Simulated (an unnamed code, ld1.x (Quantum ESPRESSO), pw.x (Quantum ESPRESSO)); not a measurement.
Equation-of-state test of one TM potential (aluminium)

ld1.x (Quantum ESPRESSO) 7.5 input, shortened:

```
&input
   title='Al', zed=13., rel=1, dft='PBESOL', iswitch=3,
   config='[Ne] 3s2 3p1 3d-2'
 /
 &inputp
   pseudotype=2, tm=.true., lloc=0,
   nlcc=.true., new_core_ps=.true., rcore=1.25
 /
3
3P  2  1   1.00   0.00  2.70  2.70  0.0
3D  3  2  -2.00   0.40  2.20  2.20  0.0
3S  1  0   2.00   0.00  1.40  1.40  0.0
 &test
   configts(1)='3s2 3p1'
 /
```

Crystal test: diamond Al in pw.x 7.5, no spin, 8³ k-points, Fermi–Dirac smearing 0.01 Ry, cutoffs 85/340 Ry. The reference is all-electron LAPW (unnamed code) with the same functional, mesh and smearing; V0 and B0 come from Birch–Murnaghan fits to the pressures at five volumes. Errors are pseudo minus all-electron; Δ is the rms difference of the E(V) curves that follow from these fits, minima aligned, over ±6 % about the mean V0. Mesh and smearing are coarse, so the numbers serve the comparison and aren't converged zero-temperature values; the lattice is a test structure that the element need not adopt.

```tsv
V (Å³/atom)	P all-electron (GPa)	P pseudo (GPa)
25.621	2.26	1.84
26.295	1.06	0.68
26.969	0.01	-0.35
27.643	-0.92	-1.26
28.317	-1.74	-2.05
```

All-electron: a0 = 5.998 Å (V0 = 26.97 Å³/atom), B0 = 39.5 GPa.

Pseudopotential: mean pressure error (GPa): -0.36; a0 (Å): 5.980; a0 error (%): -0.31; B0 error (%): +1.2; Δ (meV/atom): 2.1. The largest radius (2.70 bohr) exceeds half the bond length (2.45 bohr), so the spheres overlap, which is one possible source of error among others.

**Question.** At the middle volume, how do free energy and pressure move when the wave cutoff is lowered (ecutrho kept at four times it)?

**Answer.**

| cutoff (Ry) | shift of F (meV/atom) | shift of P (GPa) |
| --- | --- | --- |
| 38 | +37.1 | -0.62 |
| 51 | +26.5 | -0.11 |
| 68 | +6.6 | -0.26 |

The run at the middle volume (29 k-points, 7 iterations) took about 19 s on one core of a shared host (Neoverse-V1, 32 threads, 247 GiB, load 25).
